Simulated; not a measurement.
Cu Kα1 powder pattern (kinematic, no thermal factors).
| 2θ (°) | relative intensity |
| --- | --- |
| 11.83 | 4 |
| 17.71 | 4 |
| 21.35 | 100 |
| 23.79 | 1 |
| 25.14 | 2 |
| 27.87 | 4 |
| 29.81 | 3 |
| 34.89 | 31 |
| 35.86 | 5 |
| 37.88 | 1 |
| 40.26 | 2 |
| 40.41 | 3 |
| 42.11 | 10 |
| 43.49 | 4 |
| 47.30 | 2 |
| 51.61 | 3 |
| 51.73 | 1 |
| 55.11 | 14 |
| 56.47 | 2 |
| 58.25 | 2 |
| 59.67 | 1 |
| 61.92 | 7 |
| 63.81 | 8 |
| 65.06 | 1 |
| 67.52 | 3 |
| 68.72 | 6 |
| 73.67 | 3 |
| 76.00 | 1 |
| 76.58 | 4 |
| 78.88 | 2 |
| 79.26 | 1 |
| 80.02 | 4 |
| 81.92 | 2 |
| 86.43 | 2 |
| 86.99 | 3 |
| 87.56 | 1 |

The pattern is computed from a structure relaxed with DFT PBE, scalar-relativistic, plane waves, PAW. No spin polarisation. Its elements are Ge, O, Si.

**Question.** Give the structure.

**Answer.** Si3GeO8.
Space group P-4 (No. 81). a = 5.005 Å, b = 5.005 Å, c = 7.475 Å, α = 90.00°, β = 90.00°, γ = 90.00°
| atom | site | symmetry | x | y | z |
| --- | --- | --- | --- | --- | --- |
| Si | 1d | -4.. | 0.5000 | 0.5000 | 0.5000 |
| Si | 2g | 2.. | 0.5000 | 0.0000 | 0.7422 |
| Ge | 1a | -4.. | 0.0000 | 0.0000 | 0.0000 |
| O | 4h | 1 | 0.7410 | 0.8789 | 0.8650 |
| O | 4h | 1 | 0.2492 | 0.3945 | 0.3795 |

A pattern alone doesn't exclude other cells with like lines; this is the one computed.

The structure comes from a generated guess; another structure or a mixture of phases may lie lower.

Wall-clock times with 12 atoms in the input, where recorded: PBE cell relaxation, 2.8 min; PBE single point, 5.2 min. They ran on one thread of Arm Neoverse V1. Launch command: `dft run input.yaml --threads 1 --pin off --max-ram 2560MiB --backend cpu --events-out ev --progress --plain --runs-dir out`. This isn't a like-for-like benchmark. The hosts were shared, and the program was a development build.
